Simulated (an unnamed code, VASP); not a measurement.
**Cross-check of Si32C31 (V_C (C site 1)) between VASP and the unnamed code**

Wanted: the spread between two codes on one cell, functional and k mesh. The cell is taken from a series of runs on this material, whose earlier steps may have relaxed, scaled, displaced or heated it; both programs get it as it stands.

Method: plane waves, with VASP 6.6.1 beside it; HSE06, in the unnamed code.

In doubt: the hybrid run may have settled on a false gap or state, so the values of those runs are not to be relied on; a hybrid run on one k-point, which bears on gaps, levels and energies.

### 1. Set-up

The cell holds 63 atoms: 32 Si and 31 C. Cell: a = 8.759 Å, b = 8.759 Å, c = 8.759 Å, α = 90.0°, β = 90.0°, γ = 90.0°. It derives from SiC (SiC (F-43m)). Nearest the centre at fractional (0.375, 0.375, 0.375): Si8 at 2.00 Å, Si11 at 2.01 Å, Si29 at 2.01 Å, Si18 at 2.01 Å, C33 at 3.08 Å, C38 at 3.08 Å, C34 at 3.08 Å, C53 at 3.08 Å.

### 2. The unnamed code: single point, HSE06

The unnamed code runs on its default PAW (the set named soft_2) files.

A single point takes one fixed geometry, so differences don't come from the geometry; what else differs is listed under the comparison.

The input, input.yaml:

```yaml
crystal:
  lattice:
    - [8.7594545, 0.0, 0.0]
    - [0.0, 0.0, -8.7594545]
    - [0.0, 8.7594545, 0.0]
  atoms:
    - { symbol: Si, position: [-0.00060451092, -0.00071703832, -0.00100249942] }
    - { symbol: Si, position: [-0.00204182003, 0.25073332721, 0.25045258603] }
    - { symbol: Si, position: [0.25095211138, -0.00187858247, 0.25024466654] }
    - { symbol: Si, position: [0.25095567126, 0.25053299618, -0.00216233432] }
    - { symbol: C, position: [0.12649362879, 0.12657138802, 0.37372939609] }
    - { symbol: C, position: [0.12648578368, 0.37401345778, 0.1262839878] }
    - { symbol: C, position: [0.37421273561, 0.12542281864, 0.12514611576] }
    - { symbol: Si, position: [-0.00103253526, -0.00102829474, 0.50103139417] }
    - { symbol: Si, position: [-0.00107913701, 0.24900060545, 0.75111914526] }
    - { symbol: Si, position: [0.24901829594, -0.00102573764, 0.75107820683] }
    - { symbol: Si, position: [0.24261367082, 0.24357326435, 0.50742665767] }
    - { symbol: C, position: [0.12517216119, 0.12516507215, 0.87497964943] }
    - { symbol: C, position: [0.12584687633, 0.37651694106, 0.62418626613] }
    - { symbol: C, position: [0.37631557483, 0.12656990426, 0.62354654967] }
    - { symbol: C, position: [0.37515752806, 0.37516179005, 0.87493879173] }
    - { symbol: Si, position: [-0.0010505653, 0.50130954681, -0.00131191554] }
    - { symbol: Si, position: [-0.00109575474, 0.75142595633, 0.2487037505] }
    - { symbol: Si, position: [0.24256238117, 0.50775318596, 0.24324634383] }
    - { symbol: Si, position: [0.24901341345, 0.75137347959, -0.00131297341] }
    - { symbol: C, position: [0.1258437761, 0.62449052671, 0.37622342872] }
    - { symbol: C, position: [0.12517563945, 0.87526594086, 0.12487603665] }
    - { symbol: C, position: [0.37631219059, 0.62382859757, 0.12628870612] }
    - { symbol: C, position: [0.37516291114, 0.87523200787, 0.37487639571] }
    - { symbol: Si, position: [-0.0022423786, 0.49969318645, 0.49940851057] }
    - { symbol: Si, position: [-0.00073746755, 0.75107021771, 0.75078693606] }
    - { symbol: Si, position: [0.25062215477, 0.49969321091, 0.75228501528] }
    - { symbol: Si, position: [0.25063008572, 0.75257452099, 0.4994108794] }
    - { symbol: C, position: [0.12505696272, 0.62526716761, 0.87490018854] }
    - { symbol: C, position: [0.12506358805, 0.87517420466, 0.62498696632] }
    - { symbol: C, position: [0.37380717457, 0.62448497254, 0.62420398554] }
    - { symbol: C, position: [0.37521942156, 0.87498878832, 0.87469799462] }
    - { symbol: Si, position: [0.501372763, -0.0011915662, -0.00146270391] }
    - { symbol: Si, position: [0.5077022792, 0.2426149286, 0.24235058835] }
    - { symbol: Si, position: [0.75151468069, -0.0011889447, 0.24867937865] }
    - { symbol: Si, position: [0.75151585022, 0.24895876157, -0.00146050315] }
    - { symbol: C, position: [0.62491536313, 0.12541561666, 0.37582779625] }
    - { symbol: C, position: [0.62489964669, 0.37610338373, 0.12514966924] }
    - { symbol: C, position: [0.87547483992, 0.12503696207, 0.12475582594] }
    - { symbol: C, position: [0.87508973118, 0.37516309267, 0.37487749247] }
    - { symbol: Si, position: [0.49980392289, -0.00188303542, 0.49909372001] }
    - { symbol: Si, position: [0.49959749149, 0.25072600359, 0.75209018247] }
    - { symbol: Si, position: [0.75104551028, -0.00071982765, 0.75065735988] }
    - { symbol: Si, position: [0.75220630171, 0.25052737953, 0.49909592972] }
    - { symbol: C, position: [0.6252953393, 0.12503401383, 0.87458843524] }
    - { symbol: C, position: [0.62376163982, 0.37401236373, 0.62355793442] }
    - { symbol: C, position: [0.87506558153, 0.12515487676, 0.62487781871] }
    - { symbol: C, position: [0.8753354678, 0.37511356323, 0.87469376909] }
    - { symbol: Si, position: [0.49979216779, 0.49936269624, -0.00215755254] }
    - { symbol: Si, position: [0.49959140302, 0.75236147969, 0.25044911723] }
    - { symbol: Si, position: [0.75219746286, 0.49936776711, 0.25024673991] }
    - { symbol: Si, position: [0.75103751526, 0.75093516017, -0.0009964402] }
    - { symbol: C, position: [0.62375525441, 0.62383175091, 0.373736758] }
    - { symbol: C, position: [0.62528541106, 0.87485266795, 0.1247644183] }
    - { symbol: C, position: [0.8750523549, 0.62515329216, 0.12487989443] }
    - { symbol: C, position: [0.8753376023, 0.87498233204, 0.37483736487] }
    - { symbol: Si, position: [0.50676820458, 0.50772888928, 0.50745950534] }
    - { symbol: Si, position: [0.50133712655, 0.75141214028, 0.75113099184] }
    - { symbol: Si, position: [0.75135356817, 0.50131390786, 0.7510847167] }
    - { symbol: Si, position: [0.75135168831, 0.75136379489, 0.50103554729] }
    - { symbol: C, position: [0.62516209293, 0.62514900493, 0.87498512896] }
    - { symbol: C, position: [0.62516940162, 0.87526026881, 0.6248775108] }
    - { symbol: C, position: [0.87515237417, 0.62526596169, 0.62498501505] }
    - { symbol: C, position: [0.87517433136, 0.8751431787, 0.87486587958] }
  host:
    repeats: [2, 2, 2]
    atoms:
      - { symbol: Si, position: [0.0, 0.0, 0.0] }
      - { symbol: Si, position: [0.0, 0.5, 0.5] }
      # ... 6 more atoms of the perfect host
basis:
  ecutwfc: 420
  xc_grid: 2
hamiltonian:
  xc: hse06
kpoints:
  mp_grid: { grid: [1, 1, 1] }
magnetization:
  spin_polarized: true
  initial_magnetization: 2
  spin_locking: { lock_magnetization: hard }
scf:
  occupations: { method: fermi_dirac, width: 0.01 }
  max_iter: 80
  n_extra_bands: 16
  lower_state_search: "off"
output:
  forces: true
checkpoint:
  read: "../exc.ground.q0_M2.run"
  write: "../exc0_q0_M2.ground.lm0.4.run"
  compress: false
  write_wavefunctions: false
  write_every: 100000
```

Run with:

```
dft run input.yaml --threads 4 --pin off --max-ram 11304MiB --backend cpu --events-out ev --progress --plain --runs-dir out
```

Numbers of over 12 decimals in the logs are rounded to 6 here.

Output:

```text
Warning: the band count 143 (scf.n_extra_bands) hosts the net moment |M| = 2.0000 μB (N_el = 252) but caps the reachable moment at 2·n_bands − N_el = 34.0000 μB, below the 190 bands that the automatic rule leaves for it — a moment growing past the seed, or the majority channel's smearing tail, pins there with fewer empty majority states than that count leaves; raise or omit scf.n_extra_bands unless the cap is intended
Warning: checkpoint.read: the run can stay near the saved state's solution: 63 site(s) moved relative to the saved geometry (max |Δs| = 2.762e-3 fractional); the SCF starts from the saved state under `checkpoint.density_extrapolation: transplant`, in force with no word given; its orbitals are not used off its sites. A run without `checkpoint.read` takes nothing of the state. A lower free energy from it at the same positions (and U, V and field ramp, if any), with starting moments typed, shows a solution that this start missed, and an equal or higher one rules none out (checkpoint.read, Limitations, in the input reference)
scf.n_extra_bands = 16 over 127 filled bands (N_el = 252.0): the run solves 143 bands
exact exchange: scf.exx.singularity resolves to wigner_seitz, which cuts the screened interaction at the faces of the exchange supercell's Wigner-Seitz cell, so that each pair interacts once, at the shortest of its separations (the periodic images that this leaves out come, for a point-like exchange hole, to about 0.026 eV on a filled level). The cut falls within the interaction's reach, and what an exchange supercel [...]
Engine: dft, aarch64-unknown-linux-gnu
Pseudopotentials: kind: paw
Pseudopotential: Si, paw, valence charge 4, recommended cutoff 420 eV (normal), Si.paw
Pseudopotential: C, paw, valence charge 4, recommended cutoff 420 eV (normal), C.paw
Functional definition: HSE06
  parameter a = 0.25
  parameter omega = 0.11/bohr
  exchange = pbe_x - a*pbe_x_sr(omega) + a*exact_x_sr(omega)
  correlation = pbe_c
Crystal: 63 atoms, lattice volume = 672.096 Å³
Basis set: ecut = 420 eV, 13205 PW (Γ), exchange–correlation on 120×120×120 points (8 copies of the dense FFT grid, shifted against one another)
Bands: 143, of which v1, the nominal top of the filled ones, is band 126 counted from 1 (125 counted from 0)
Symmetry: 1 space group operations
Space group: P1 (ITA 1), of the structure as read, at distance tolerance 8.8e-5 Å
Magnetic group: BNS 1.1 (UNI 1), of the structure as read, at distance tolerance 8.8e-5 Å
k-points: 1
Non-local potential: Si, projectors of the file, l = 0: 2, l = 1: 2, l = 2: 2
Non-local potential: C, projectors of the file, l = 0: 2, l = 1: 2, l = 2: 1
PAW form: soft (Blöchl's): semilocal exchange-correlation on the pseudo side does not see the compensation charge
PAW frozen core: Si, regenerated for the run's functional, and the local potential with it (the file was generated under x = pbe(κ = 0.804, μ = 0.219515), c = pbe(β = 0.066725))
PAW frozen core: C, regenerated for the run's functional, and the local potential with it (the file was generated under x = pbe(κ = 0.804, μ = 0.219515), c = pbe(β = 0.066725))
PAW one-centre angular grid: Si, 110 points (default); XC on 64 Gauss nodes
PAW one-centre angular grid: C, 110 points (default); XC on 64 Gauss nodes
Initial density: read from a saved state, or passed on in memory by an earlier SCF of this step, an earlier step, the calling program or the single point that the run made first, carried with its atoms to this geometry
Starting moments: Σ|m| = 2 μB on 63 of 63 sites; this step starts from the density that it was given
Initial wavefunctions: pseudopotential atomic-orbital guess
Functional: x = pbe(κ = 0.804, μ = 0.219515), c = pbe(β = 0.066725), warm-up for x = pbe(κ = 0.804, μ = 0.219515) + 0.25 (exact − pbe) at short range (hse, ω = 0.207870 Å⁻¹), c = pbe(β = 0.066725); HSE06 as pw.x's `hse` composes it (authors' and Libxc's form: `xc: wpbeh`)
[...]
Free energy (F): -28150.669236 eV
Frozen-core exchange: fock
Harris-Foulkes:  -28150.669236 eV  (|F-HF|=9.46e-11)
Internal energy: -28150.669236 eV  (E = F + TS)
E sigma→0 (E₀):  -28150.669236 eV
Fermi energy:    10.714803 (↑ 10.715587, ↓ 9.691582) eV
--- Per-component energies (eV) ---
  E_band       = 549.076264
  E_kinetic    = 4225.677706
  E_local      = -3444.788482  (includes V_loc(G=0)·N_el)
  E_nonlocal   = 1580.603768
  E_hartree    = 1096.130432
  E_xc         = -2693.869561
  E_vxc        = -2766.415203  (∫ρ·V_xc dr)
  E_exx        = -473.589433  (= α·E_x^exact, valence–valence)
  E_paw        = -19645.797534  (= ΣΔE_a)
  E_vpaw       = -291.084589  (= ΣTr[D̂ρ^β])
  E_aug_tail   = 0.000363  (compensation charges beyond the density's cutoff)
  E_ewald      = -8792.611005
  E_core_change = -2.425488  (= ΣΔE_core)
  E_smearing   = -0.000000  (= −TS)
  E_closure    = -0.000002  (closes the sum)
  Σ components = -28150.669236   (vs F -28150.669236, Δ=0.00e0)
--- Forces (eV/Å), atoms counted from 1 ---
  atom   1  Si     0.00555784    -0.00117204     0.00052512
  atom   2  Si     0.05106710     0.01182347    -0.01148826
  atom   3  Si    -0.03046236     0.04999541    -0.00449628
  atom   4  Si    -0.03108982     0.00414332    -0.04843346
  atom   5  C     -0.05780885    -0.05056741     0.06951156
  atom   6  C     -0.05799874    -0.07006089     0.05070367
  atom   7  C     -0.01738108     0.08636965    -0.08781278
  atom   8  Si     0.01147755    -0.01632831    -0.00828053
  atom   9  Si    -0.00937763     0.00968650     0.01647172
  atom  10  Si     0.01624677    -0.01175400    -0.00880605
  atom  11  Si    -0.12824619     0.12927988     0.23534216
  atom  12  C      0.00154196    -0.00181947     0.00391144
  atom  13  C     -0.01142631     0.01217384    -0.07315357
  atom  14  C      0.05107875     0.05804423     0.06927821
  atom  15  C      0.00782863     0.00810338     0.00712553
  atom  16  Si     0.01241275     0.00777582     0.01573204
  atom  17  Si    -0.00828516    -0.01470054    -0.00695184
  atom  18  Si    -0.12688873    -0.23271265    -0.12773907
  atom  19  Si     0.01713174     0.00763667     0.01313607
  atom  20  C     -0.01296246     0.07398084    -0.01157712
  atom  21  C      0.00016360    -0.00382459     0.00108957
  atom  22  C      0.05027644    -0.07052935    -0.05845956
  atom  23  C      0.00746234    -0.00626933    -0.00635799
  atom  24  Si     0.02063630    -0.00609055     0.00442399
[...]
atom  56  Si     0.23444697     0.12822471    -0.12847497
  atom  57  Si     0.01473581     0.00903844    -0.00816254
  atom  58  Si    -0.00811870    -0.01251309     0.01635418
  atom  59  Si    -0.00739948    -0.01676453     0.01255718
  atom  60  C      0.00360062    -0.00120234     0.00070192
  atom  61  C      0.00334945    -0.00134735     0.00088064
  atom  62  C     -0.00257592     0.00189846    -0.00190635
  atom  63  C     -0.00490631     0.00661350    -0.00633045
  max |Σ_I F_I| component: 1.09e-5 eV/Å
--- Band table (eV) ---
  k-point 0 ↑: bands = [... 122 lower, 8.3459, 8.3459, 8.3480, 10.4250, 10.4254, 10.9990]
  k-point 0 ↓: bands = [... 122 lower, 8.3547, 8.3547, 8.3567, 11.0240, 11.0243, 11.0481]
  guard bands above this table: 15 of the run's 143 bands. The solve was not asked for them (output.publish_guard_bands: true or output.eigenvalues: true publishes all)
```

Run time: 85 s. Hardware: 4 threads of Arm Neoverse V1, shared host; peak memory 1.5 GiB.

[end of part 1 of 2]

[Lines on the potential files, build, host, timing and source positions are cut from VASP's logs without a mark.]

[Logs are printed without paths, hosts, clocks, repeated set-up lines and the standing remarks that a program may print on its own settings, such as how far it seeks lower states.]

[Hosts, paths, dates, database ids (printed as entryN), source tags and the programs' standing remarks are cut or masked in the printed files.]

[VASP runs that did not converge can be left out without a line of their own.]
